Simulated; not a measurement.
# MgCdTe2: what a guessed cell relaxes into, part 4 of 4

Where does this trial cell of MgCdTe2 go when cell and atoms are let free?

DFT PBE, scalar-relativistic, plane waves, PAW. Earlier steps stand in the parts before.

## Step 5: Changed: ecutwfc 350 eV, eigensolver.kind davidson

File input.yaml:

```yaml
crystal:
  lattice:
    - [4.6468679292, 0.0, 0.0]
    - [-2.3234339646, 4.0243056747, 0.0]
    - [0.0, 0.0, 7.5677499127]
  atoms:
    - { symbol: Mg, position: [0.3333333333, 0.6666666667, 0.9948633888] }
    - { symbol: Cd, position: [0.6666666667, 0.3333333333, 0.4994841156] }
    - { symbol: Te, position: [0.3333333333, 0.6666666667, 0.3680718498] }
    - { symbol: Te, position: [0.6666666667, 0.3333333333, 0.8775806458] }
basis:
  ecutwfc: "350 eV"
kpoints:
  mp_grid: { grid: [6, 6, 4] }
hamiltonian:
  xc: pbe
scf:
  occupations: { method: gaussian, width: 0.02 }
  eigensolver: { kind: davidson }
output:
  forces: true
  eigenvalues: true
  stress: true
relax:
  adjacent_minimum: "off"
  f_tol: 0.01
  max_steps: 80
  cell: { stress_tol: 0.05 }
```

Launch:

```
> dft run input.yaml --threads 1 --pin off --max-ram 2560MiB --backend cpu --events-out ev --progress --plain --runs-dir out
```

Output:

```text
Warning: basis.ecutwfc = 350 eV is below the records' recommended 420 eV, and the density's cutoff is lower with it unless basis.ecutrho_ratio is high enough to keep the records' density cutoff: compare with a run at a higher cutoff
Warning: RAYON_NUM_THREADS=1 ignored (pool sized by the plan → 1); use --threads N
The last accepted step is kept in <dir> (removed where the run ends without a failure and the disk answers)
Engine: dft, x86_64-unknown-linux-gnu
Pseudopotentials: kind: paw
Pseudopotential: Mg, paw, valence charge 10, recommended cutoff 420 eV (normal), Mg.paw
Pseudopotential: Cd, paw, valence charge 20, recommended cutoff 420 eV (normal), Cd.paw
Pseudopotential: Te, paw, valence charge 16, recommended cutoff 420 eV (normal), Te.paw
Functional definition: PBE
  parameter kappa = 0.804
  parameter beta = 0.06672455060314922
  exchange = pbe_x(kappa = kappa, mu = beta*pi^2/3)
  correlation = pbe_c(beta = beta)
Crystal: 4 atoms, lattice volume = 141.520 Å³
Basis set: ecut = 350 eV, 2093 PW (Γ), exchange–correlation on 60×60×96 points (8 copies of the dense FFT grid, shifted against one another)
Bands: 38, of which v1, the nominal top of the filled ones, is band 31 counted from 1 (30 counted from 0)
Symmetry: 6 space group operations
Space group: P3m1 (ITA 156), of the structure as read, at distance tolerance 5.2e-5 Å
k-points: 24 of 144 (time reversal used)
Non-local potential: Mg, projectors of the file, l = 0: 3, l = 1: 2, l = 2: 1
Non-local potential: Cd, projectors of the file, l = 0: 3, l = 1: 2, l = 2: 2, l = 3: 1
Non-local potential: Te, projectors of the file, l = 0: 2, l = 1: 2, l = 2: 2, l = 3: 2
PAW form: soft (Blöchl's): semilocal exchange-correlation on the pseudo side does not see the compensation charge
PAW one-centre angular grid: Mg, 110 points (default); XC on 64 Gauss nodes
PAW one-centre angular grid: Cd, 590 points (default); XC on 64 Gauss nodes
PAW one-centre angular grid: Te, 590 points (default); XC on 64 Gauss nodes
Initial density: superposition of atomic densities (neutral atoms: chi_scale 0, normalization atom), corrected by the library's trained network
Initial wavefunctions: pseudopotential atomic-orbital guess
Functional: x = pbe(κ = 0.804, μ = 0.2195149727645171), c = pbe(β = 0.06672455060314922)
SCF iter   1: F=—  HF=-24140.834141 eV  |F-HF|=—  |Δ(HF+E_count)|=         —  Δρ=1.23e-3  dr2=6.14e-3  ethr=1.77e-3  ⟨swp⟩=12.0  Hψ=4059  notcnv=0
preconditioner: auto → Resta (q_TF=auto, 2.378 Å⁻¹)  ε∞=3.4  [insulator: Δε(μ)=1.220 eV  Ē_g=10.227 eV  σ=0.020 eV  W_gap=1.00  n_scr=34 (ndim 8)  ℏωp=15.9 eV  f_vac=0.167  D(μ)=0.00/eV (n_scr^D=0)  ε∞_Penn≈3.4]
SCF iter   2: F=—  HF=-24140.833581 eV  |F-HF|=—  |Δ(HF+E_count)|=   5.59e-4  Δρ=5.80e-4  dr2=1.33e-3  ethr=9.90e-6  ⟨swp⟩=5.8  Hψ=2529  notcnv=0  defer=41
iter 3 solved again at ethr=1.46e-7 eV; its pass at ethr=2.14e-6 eV (dr2=9.04e-5 eV) is discarded
SCF iter   3: F=—  HF=-24140.833544 eV  |F-HF|=—  |Δ(HF+E_count)|=   3.75e-5  Δρ=1.69e-4  dr2=8.69e-5  ethr=1.46e-7  ⟨swp⟩=3.2  Hψ=3824  notcnv=0  defer=6
SCF iter   4: F=—  HF=-24140.833627 eV  |F-HF|=—  |Δ(HF+E_count)|=   8.37e-5  Δρ=6.49e-5  dr2=1.26e-5  ethr=1.40e-7  ⟨swp⟩=3.2  Hψ=1865  notcnv=0  defer=5
SCF iter   5: F=—  HF=-24140.833646 eV  |F-HF|=—  |Δ(HF+E_count)|=   1.83e-5  Δρ=3.40e-5  dr2=1.47e-6  ethr=2.03e-8  ⟨swp⟩=3.3  Hψ=2001  notcnv=0  defer=5
SCF iter   6: F=—  HF=-24140.833647 eV  |F-HF|=—  |Δ(HF+E_count)|=   9.37e-7  Δρ=1.02e-5  dr2=1.84e-7  ethr=2.37e-9  ⟨swp⟩=3.8  Hψ=2097  notcnv=0  defer=2
SCF iter   7: F=-24140.833647 eV  HF=-24140.833647 eV  |F-HF|=1.80e-8  |Δ(HF+E_count)|=   3.40e-7  Δρ=2.15e-6  dr2=1.16e-8  ethr=2.98e-10  ⟨swp⟩=3.2  Hψ=1993  notcnv=0  defer=2
the search or the solves at the SCF's close seem to have found levels that the self-consistency loop had missed (the run counts 1). By its estimate they hold under 1e-12 electrons; where the run keeps them, the occupations were computed again with them
SCF 1 converged in 7 iterations: F = -24140.833647 eV  dr2 = 1.16e-8
  Residual-converged pass: ⟨swp⟩=3.0  Hψ=2108  notcnv=0  max |occ|·‖R‖ = 5.8e-6 eV (tolerance 6.7e-6 eV)  dr2=1.20e-8  dr2_onsite=8.51e-10  max |Δocc| = 0.0e0
relax step   1: F+E_penalty+E_count = -24140.83364701 eV  Δ(F+E_penalty+E_count) = +0.000e0 eV  max|allowed force component| = 1.751e-2 eV/Å  Δτ_max = 0.0000 Å  P = +0.000 GPa  Ω = 141.520 Å³  (7 SCF iters, dr2 threshold 1.00e-7 eV, accepted)
Crystal: 4 atoms, lattice volume = 141.517 Å³
Initial density: handed on by an earlier stage of this run
Initial wavefunctions: those handed on with the density
iter 1 solved again at ethr=3.56e-7 eV; its pass at ethr=1.00e-1 eV (dr2=2.21e-4 eV) is discarded
SCF iter   1: F=—  HF=-24140.833706 eV  |F-HF|=—  |Δ(HF+E_count)|=         —  Δρ=1.15e-4  dr2=2.01e-5  ethr=3.56e-7  ⟨swp⟩=7.2  Hψ=4956  notcnv=1
preconditioner: auto → Resta (q_TF=auto, 2.378 Å⁻¹)  ε∞=3.4  [insulator: Δε(μ)=1.247 eV  Ē_g=10.235 eV  σ=0.020 eV  W_gap=1.00  n_scr=34 (ndim 8)  ℏωp=15.9 eV  f_vac=0.162  D(μ)=0.00/eV (n_scr^D=0)  ε∞_Penn≈3.4]
SCF iter   2: F=—  HF=-24140.833724 eV  |F-HF|=—  |Δ(HF+E_count)|=   1.85e-5  Δρ=5.83e-5  dr2=4.92e-6  ethr=3.24e-8  ⟨swp⟩=3.0  Hψ=1695  notcnv=0
iter 3 solved again at ethr=2.99e-10 eV; its pass at ethr=7.93e-9 eV (dr2=1.85e-7 eV) is discarded
SCF iter   3: F=—  HF=-24140.833723 eV  |F-HF|=—  |Δ(HF+E_count)|=   8.97e-7  Δρ=1.19e-5  dr2=1.82e-7  ethr=2.99e-10  ⟨swp⟩=2.9  Hψ=3677  notcnv=0
SCF iter   4: F=—  HF=-24140.833723 eV  |F-HF|=—  |Δ(HF+E_count)|=   1.24e-8  Δρ=4.65e-6  dr2=3.13e-8  ethr=2.94e-10  ⟨swp⟩=3.0  Hψ=1972  notcnv=0
SCF iter   5: F=-24140.833723 eV  HF=-24140.833723 eV  |F-HF|=2.50e-9  |Δ(HF+E_count)|=   3.99e-9  Δρ=1.35e-6  dr2=2.80e-9  ethr=5.04e-11  ⟨swp⟩=3.1  Hψ=2006  notcnv=0
SCF 2 converged in 5 iterations: F = -24140.833723 eV  dr2 = 2.80e-9
  Residual-converged pass: ⟨swp⟩=3.1  Hψ=2061  notcnv=0  max |occ|·‖R‖ = 2.9e-6 eV (tolerance 2.9e-6 eV)  dr2=2.87e-9  dr2_onsite=2.52e-10  max |Δocc| = 0.0e0
relax step   2: F+E_penalty+E_count = -24140.83372343 eV  Δ(F+E_penalty+E_count) = -7.642e-5 eV  max|allowed force component| = 8.971e-3 eV/Å  Δτ_max = 0.0026 Å  P = -0.001 GPa  Ω = 141.517 Å³  energy of the carried Pulay correction = +3.123e-6 eV  (5 SCF iters, dr2 threshold 1.92e-8 eV, accepted)
Initial wavefunctions: pseudopotential atomic-orbital guess (no wavefunctions were taken with the density)
iter 1 solved again at ethr=6.76e-7 eV; its pass at ethr=1.00e-1 eV (dr2=4.19e-4 eV) is discarded
SCF iter   1: F=—  HF=-24140.833672 eV  |F-HF|=—  |Δ(HF+E_count)|=         —  Δρ=3.11e-6  dr2=7.94e-9  ethr=6.76e-7  ⟨swp⟩=15.3  Hψ=7983  notcnv=0
eigensolver tolerance schedule: the retry pair's looser diagonalisation over-reported the residual by 52840.28 of it (diagonalisation noise at 0.56 of the residual, at the tolerance the schedule requests for it); recorded, not acted on — ethr = c·dr2/N_el stays at c = 1.0e-1
SCF iter   2: F=—  HF=-24140.833696 eV  |F-HF|=—  |Δ(HF+E_count)|=   2.37e-5  Δρ=1.49e-6  dr2=2.30e-9  ethr=1.28e-11  ⟨swp⟩=5.5  Hψ=3448  notcnv=0
SCF iter   3: F=—  HF=-24140.833696 eV  |F-HF|=—  |Δ(HF+E_count)|=   1.46e-9  Δρ=8.45e-7  dr2=8.23e-10  ethr=3.71e-12  ⟨swp⟩=3.0  Hψ=1723  notcnv=0
iter 4 solved again at ethr=1.00e-12 eV; its pass at ethr=1.33e-12 eV (dr2=7.05e-11 eV) is discarded
SCF iter   4: F=—  HF=-24140.833696 eV  |F-HF|=—  |Δ(HF+E_count)|=   1.29e-9  Δρ=1.75e-7  dr2=6.94e-11  ethr=1.48e-12 (applied; sched 1.00e-12)  ⟨swp⟩=2.0  Hψ=3538  notcnv=0
SCF iter   5: F=-24140.833696 eV  HF=-24140.833696 eV  |F-HF|=1.09e-11  |Δ(HF+E_count)|=  9.82e-11  Δρ=1.18e-7  dr2=1.82e-11  ethr=1.52e-12 (applied; sched 1.00e-12)  ⟨swp⟩=2.3  Hψ=1664  notcnv=0
SCF 3 converged in 5 iterations: F = -24140.833696 eV  dr2 = 1.82e-11
  Residual-converged pass: ⟨swp⟩=4.0  Hψ=2150  notcnv=0  max |occ|·‖R‖ = 1.3e-7 eV (tolerance 1.3e-7 eV)  dr2=1.99e-11  dr2_onsite=1.56e-12  max |Δocc| = 0.0e0
relax step   3: F+E_penalty+E_count = -24140.83369617 eV  Δ(F+E_penalty+E_count) = +2.726e-5 eV  max|allowed force component| = 8.962e-3 eV/Å  Δτ_max = 0.0000 Å  P = -0.001 GPa  Ω = 141.517 Å³  stress off target by 9.36e-3 GPa  SCF on the basis re-selected at this cell (its energy is not comparable with the rows above)  (5 SCF iters)
basis re-selected at this cell: Δ(F+E_penalty+E_count) = +2.726e-5 eV, ΔP = -0.000 GPa vs the last step (what re-selecting the basis moved, of the pressure what is left beyond the Pulay correction that the steps carried, after the strain that the cell walked since its last selection, with what the two solves' SCF thresholds leave and, on support functions, any second-order correction that the steps lacked; it is no measure of the basis error at this ecutwfc). This SCF's stress stands 9.36e-3 GPa from its target on what of the cell is left free (relax.cell.stress_tol is 5.00e-2 GPa) and its largest allowed force component is 8.96e-3 eV/Å (relax.f_tol is 1.00e-2 eV/Å): within both
SCF converged after 5 iterations
Free energy (F): -24140.833696 eV
Harris-Foulkes:  -24140.833696 eV  (|F-HF|=1.09e-11)
Internal energy: -24140.833696 eV  (E = F + TS)
E sigma→0 (E₀):  -24140.833696 eV
Fermi energy:    6.094508 eV
--- Per-component energies (eV) ---
  E_band       = -1496.992512
  E_kinetic    = 940.722176
  E_local      = -9147.720936  (includes V_loc(G=0)·N_el)
  E_nonlocal   = -490.892578
  E_hartree    = 4499.139207
  E_xc         = -453.498331
  E_vxc        = -466.234420  (∫ρ·V_xc dr)
  E_paw        = -13702.011587  (= ΣΔE_a)
  E_vpaw       = -1331.144089  (= ΣTr[D̂ρ^β])
  E_aug_tail   = -0.001140  (compensation charges beyond the density's cutoff)
  E_ewald      = -5786.570507
  E_smearing   = -0.000000  (= −TS)
  E_closure    = 0.000000  (closes the sum)
  Σ components = -24140.833696   (vs F -24140.833696, Δ=0.00e0)
--- Forces (eV/Å), atoms counted from 1 ---
  atom   1  Mg     0.00000000     0.00000000     0.00230522
  atom   2  Cd     0.00000000     0.00000000     0.00465058
  atom   3  Te     0.00000000     0.00000000     0.00200580
  atom   4  Te     0.00000000     0.00000000    -0.00896235
  max |Σ_I F_I| component: 7.43e-7 eV/Å
--- Stress (GPa, compression-positive) ---
        0.003564       0.000000       0.000000
        0.000000       0.003564       0.000000
        0.000000       0.000000      -0.009363
  P = ⅓ Tr σ = -0.0007 GPa (-0.007 kbar)
--- Band table (eV; the first three rows and the last of 24) ---
  k-point 0: bands = ["-96.3409", "-70.0380", "-57.4042", "-57.4042", "-57.4028", "-36.7948", "-36.7914", "-36.7914", "-30.1646", "-30.1646", "-30.1393", "-30.1393", "-30.1367", "-30.0584", "-30.0456", "-30.0456", "-30.0220", "-30.0220", "-5.1084", "-4.6501", "-2.4143", "-2.4143", "-2.2301", "-2.2301", "-2.1699", "1.7634", "4.7088", "4.7088", "5.3546", "5.4709", "5.4709", "6.7179", "7.8673", "10.3175", "10.3175", "10.6089", "11.3111", "11.3111"]
  k-point 1: bands = ["-96.3409", "-70.0380", "-57.4042", "-57.4042", "-57.4028", "-36.7948", "-36.7914", "-36.7914", "-30.1646", "-30.1646", "-30.1393", "-30.1393", "-30.1367", "-30.0584", "-30.0456", "-30.0456", "-30.0220", "-30.0220", "-5.0510", "-4.7113", "-2.4144", "-2.4144", "-2.2303", "-2.2303", "-2.2174", "2.1224", "4.4487", "4.7643", "4.7643", "5.3990", "5.3990", "7.3557", "8.1441", "10.3485", "10.3824", "10.3824", "11.0796", "11.0796"]
  k-point 2: bands = ["-96.3409", "-70.0380", "-57.4042", "-57.4042", "-57.4028", "-36.7948", "-36.7914", "-36.7914", "-30.1646", "-30.1646", "-30.1393", "-30.1393", "-30.1367", "-30.0583", "-30.0456", "-30.0456", "-30.0220", "-30.0220", "-4.9538", "-4.8125", "-2.4146", "-2.4146", "-2.2617", "-2.2305", "-2.2305", "2.7993", "3.4779", "4.8354", "4.8354", "5.3116", "5.3116", "7.6951", "8.4064", "10.5501", "10.5501", "10.6296", "10.7640", "10.7640"]
  k-point 23: bands = ["-96.3409", "-70.0380", "-57.4042", "-57.4042", "-57.4028", "-36.7948", "-36.7914", "-36.7914", "-30.1644", "-30.1644", "-30.1394", "-30.1393", "-30.1365", "-30.0581", "-30.0458", "-30.0456", "-30.0219", "-30.0218", "-4.6743", "-4.4333", "-2.3543", "-2.2508", "-2.2374", "-2.2293", "-1.8699", "1.6337", "2.3174", "3.2942", "3.4355", "4.5252", "4.6363", "8.3410", "9.1469", "10.2428", "10.7910", "11.2825", "11.4776", "12.3986"]
--- Relaxed structure (2 steps of the walk, 2 accepted, 1 SCFs on fresh bases) ---
  F+E_penalty+E_count = -24140.83369617 eV   max|allowed force component| = 8.962e-3 eV/Å   (the final SCF, on the basis selected at the relaxed cell)
  cell:  # Å, volume = 141.5172 Å³
    - [4.644747347076466, 1.569546058245998e-19, 1.5350782125285442e-19]
    - [-2.322373673538233, 4.022469196728597, -7.67539106264277e-20]
    - [2.4999823937060135e-19, -7.458244827408725e-34, 7.574505264566036]
  atoms:
    - { symbol: Mg, position: [0.33333333333333326, 0.6666666666666666, 0.9946358771924094] }
    - { symbol: Cd, position: [0.6666666666666666, 0.3333333333333333, 0.49932862353011376] }
    - { symbol: Te, position: [0.33333333333333326, 0.6666666666666666, 0.36810888353323995] }
    - { symbol: Te, position: [0.6666666666666666, 0.3333333333333333, 0.8779266157442368] }
```

Run time: 19 s. Hardware: 1 thread of Intel Xeon 6975P-C (Granite Rapids), shared host; peak memory 0.4 GiB.

```
    run     ending  energy change  pressure (GPa)  gap (eV)  force (eV/Å)  cycles  time
 step 4  converged              0             0.0      1.25          0.01       -  17 s
variant  converged  +2.5 meV/atom             0.0      1.25          0.01       -  19 s
```

Changing the cutoff and solver moves the energy by +2.5 meV/atom. The lower cutoff gives the higher energy: the smaller basis describes the state less well. The log warns that the cutoff is under what these potentials recommend, so the shift is basis error.

## Step 6: Results

What follows sums up all 4 parts. Changes of volume or cell count from the first structure of part 1.

| quantity | value |
| --- | --- |
| symmetry at the end (tolerance 0.02 Å) | space group P3m1 (No. 156) |
| conventional cell | a = 4.645 Å, b = 4.645 Å, c = 7.574 Å, α = 90.00°, β = 90.00°, γ = 120.00° |
| volume | 35.38 Å³/atom |
| energy over the elements | -0.67 eV/atom |
| gap on the mesh | 1.25 eV |

What this shows: The space group P3m1 (No. 156) is kept, and the volume per atom grows by 28.5 % from the first guess. A negative formation energy is needed for stability but isn't enough; other structures and compounds were not set against it here. No finished test with a distortion of lower symmetry is shown, so the end may be a saddle point. These runs have no spin-orbit coupling; with Te it would split and shift bands.
